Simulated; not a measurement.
InGa₃N₄ as one 8-atom ordering (R3m) on the zincblende lattice was put through the program (plane waves). It starts from the PBE minimum.

Starting structure:
```
CELL_PARAMETERS angstrom
1.65051 0.95292 10.85402
-1.65051 0.95292 10.85402
0.00000 -1.90584 10.85402
ATOMIC_POSITIONS crystal
Ga 0.99678 0.99678 0.99678
Ga 0.25029 0.25029 0.25029
Ga 0.50371 0.50371 0.50371
In 0.75040 0.75040 0.75040
N 0.31066 0.31066 0.31066
N 0.56412 0.56412 0.56412
N 0.81769 0.81769 0.81769
N 0.05635 0.05635 0.05635
```

Main lines of the log:
```
Functional definition: r2SCAN
Crystal: 8 atoms, lattice volume = 102.428 Å³
Basis set: ecut = 500 eV, 2559 PW (Γ), FFT grids on a1−a3, a2−a3, a3
Bands: 44, of which v1, the nominal top of the filled ones, is band 36 counted from 1 (35 counted from 0)
Symmetry: 6 space group operations
Space group: R3m (ITA 160)
k-points: 65 of 512 (time reversal used)
preconditioner: auto → Resta (q_TF=auto, 2.573 Å⁻¹)  ε∞=4.4  [insulator: Δε(μ)=0.815 eV  σ=0.020 eV  ℏωp=31.1 eV]
SCF 1 converged in 8 iterations: F = -18525.359274 eV  dr2 = 4.96e-8
relax step 1: F+E_penalty+E_count = -18525.35927432 eV  max|allowed force component| = 1.146e-1 eV/Å  Δτ_max = 0.0000 Å  P = -5.447 GPa  Ω = 102.428 Å³
SCF 2 converged in 7 iterations: F = -18525.413467 eV  dr2 = 1.69e-7
relax step 2: F+E_penalty+E_count = -18525.41346693 eV  max|allowed force component| = 1.676e-1 eV/Å  Δτ_max = 0.0067 Å  P = -1.350 GPa  Ω = 99.911 Å³
SCF 3 converged in 6 iterations: F = -18525.419036 eV  dr2 = 3.16e-7
relax step 3: F+E_penalty+E_count = -18525.41903590 eV  max|allowed force component| = 3.948e-2 eV/Å  Δτ_max = 0.0122 Å  P = +0.085 GPa  Ω = 99.056 Å³
SCF 4 converged in 5 iterations: F = -18525.419111 eV  dr2 = 6.02e-8
relax step 4: F+E_penalty+E_count = -18525.41911096 eV  max|allowed force component| = 7.779e-3 eV/Å  Δτ_max = 0.0025 Å  P = +0.014 GPa  Ω = 99.097 Å³
SCF 5 converged in 5 iterations: F = -18525.419110 eV  dr2 = 1.55e-9
relax step 5: F+E_penalty+E_count = -18525.41911011 eV  max|allowed force component| = 2.146e-3 eV/Å  Δτ_max = 0.0004 Å  P = -0.002 GPa  Ω = 99.106 Å³
SCF 6 converged in 6 iterations: F = -18525.417576 eV  dr2 = 4.26e-11
relax step 6: F+E_penalty+E_count = -18525.41757615 eV  max|allowed force component| = 2.097e-3 eV/Å  Δτ_max = 0.0000 Å  P = -0.010 GPa  Ω = 99.106 Å³  (SCF on a basis re-selected at this cell)
SCF converged after 6 iterations
Free energy (F): -18525.417576 eV
Fermi energy:    10.229330 eV
--- Forces (eV/Å), atoms counted from 1 ---
  atom   1  Ga      0.00000      0.00000      0.00195
  atom   2  Ga      0.00000      0.00000      0.00163
  atom   3  Ga      0.00000      0.00000      0.00177
  atom   4  In      0.00000      0.00000      0.00186
  atom   5  N       0.00000      0.00000    -0.00210
  atom   6  N       0.00000      0.00000    -0.00137
  atom   7  N       0.00000      0.00000    -0.00168
  atom   8  N       0.00000      0.00000    -0.00205
--- Stress (GPa, compression-positive) ---
       -0.004811       0.000000       0.000000
        0.000000      -0.004811       0.000000
        0.000000       0.000000      -0.019100
  P = ⅓ Tr σ = -0.0096 GPa (-0.096 kbar)
--- Relaxed structure (5 steps of the walk, 5 accepted, 1 SCFs on fresh bases) ---
  F+E_penalty+E_count = -18525.41757615 eV   max|allowed force component| = 2.097e-3 eV/Å
  cell:  # Å, volume = 99.1064 Å³
    - [1.631672, 0.942046, 10.745964]
    - [-1.631672, 0.942046, 10.745964]
    - [0.000000, -1.884092, 10.745964]
  atoms:
    - { symbol: Ga, position: [0.996684, -0.003316, -0.003316] }
    - { symbol: Ga, position: [0.250303, 0.250303, 0.250303] }
    - { symbol: Ga, position: [0.503837, 0.503837, 0.503837] }
    - { symbol: In, position: [0.750468, 0.750468, 0.750468] }
    - { symbol: N, position: [0.310574, 0.310574, 0.310574] }
    - { symbol: N, position: [0.564152, 0.564152, 0.564152] }
    - { symbol: N, position: [0.817818, 0.817818, 0.817818] }
    - { symbol: N, position: [0.056164, 0.056164, 0.056164] }
```

Task: Which of these blocks stood in the input: relax, gw, phonons, dielectric, magnetization (spin_orbit)?

Result: relax. The relax steps with a changing cell volume need the relax block with cell.

Task: Which k mesh was typed?

Result: 8×8×8, Γ-centred.

Task: How were the bands filled?

Result: With smearing of width σ = 0.02 eV (Fermi-Dirac in this run).

Run as `dft run input.yaml --threads 4 --pin off --max-ram 6451MiB --backend cpu --events-out ev --progress --plain --runs-dir out`. Wall time 81 s on 4 threads of Arm Neoverse V1 (shared host); peak host memory 0.73 GiB.

The cell comes from a prototype generator: it can be a known phase or a hypothetical one. Spin polarisation is off.
